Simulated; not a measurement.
All numbers below come from DFT PBE, scalar-relativistic, plane waves, PAW. All cells share a 420 eV cutoff and Γ-centred k meshes spaced about 0.3 Å⁻¹ or finer (0.25 for metals, 2π included). No spin polarisation.

Temperature and zero-point effects are left out.

Two forms of Hg2SbI were relaxed alike.

A.

Space group P4mm (No. 99). a = 5.019 Å, b = 5.019 Å, c = 5.648 Å, α = 90.00°, β = 90.00°, γ = 90.00°
| atom | site | symmetry | x | y | z |
| --- | --- | --- | --- | --- | --- |
| Hg | 2c | 2mm. | 0.5000 | 0.0000 | 0.1188 |
| Sb | 1b | 4mm | 0.5000 | 0.5000 | 0.3584 |
| I | 1a | 4mm | 0.0000 | 0.0000 | 0.7264 |

B.

Space group I4_1/amd:1 (No. 141). a = 6.332 Å, b = 6.332 Å, c = 12.428 Å, α = 90.00°, β = 90.00°, γ = 90.00°
```
atom  site  symmetry       x       y       z
  Hg    8e      2mm. 0.5000  0.5000  0.2380
  Sb    4b      -4m2  0.5000  0.5000  0.0000
   I    4a      -4m2  0.0000  0.0000  0.0000
```

Question: Which is lower in energy, and by how much?

Answer: A is lower, by 70 meV/atom. A has space group P4mm (No. 99), 35.6 Å³/atom and no gap on its mesh; B has Sb and I ordered on rock salt sites, space group I4_1/amd (No. 141), 31.1 Å³/atom and no gap. Counting I or Sb atoms around Hg (for each partner element, those within 1.25 times its shortest distance or 1.15 times the sum of covalent radii, where it is the nearest in units of that sum or under 1.3; a plus sign parts groups by distance over the sum of covalent radii), A has Hg 2+2 and B has Hg 6. Both come from trial cells of a structure search, whose lowest cell (R3m, 40.2 Å³/atom) lies 68 meV/atom below the lower of the two.

Weakly bound directions are ill-defined at this level, which has no dispersion term (P4mm), and this can change margins and order among such cells. These runs have no spin–orbit coupling, which can matter for Hg, I and Sb. Cells relaxed within their symmetry can be saddle points. Some types were kept out of the candidates beforehand, so the set may lack a known form.

Cost: 3 of the runs behind this (PBE cell relaxation; inputs of 4 to 8 atoms) took 4.5 to 9.7 min of wall time each, on one thread of Arm Neoverse V2. Launch command: `dft run input.yaml --threads 1 --pin off --max-ram 2560MiB --backend cpu --events-out ev --progress --plain --runs-dir out`. The hosts were shared with other jobs. The program was a development build.
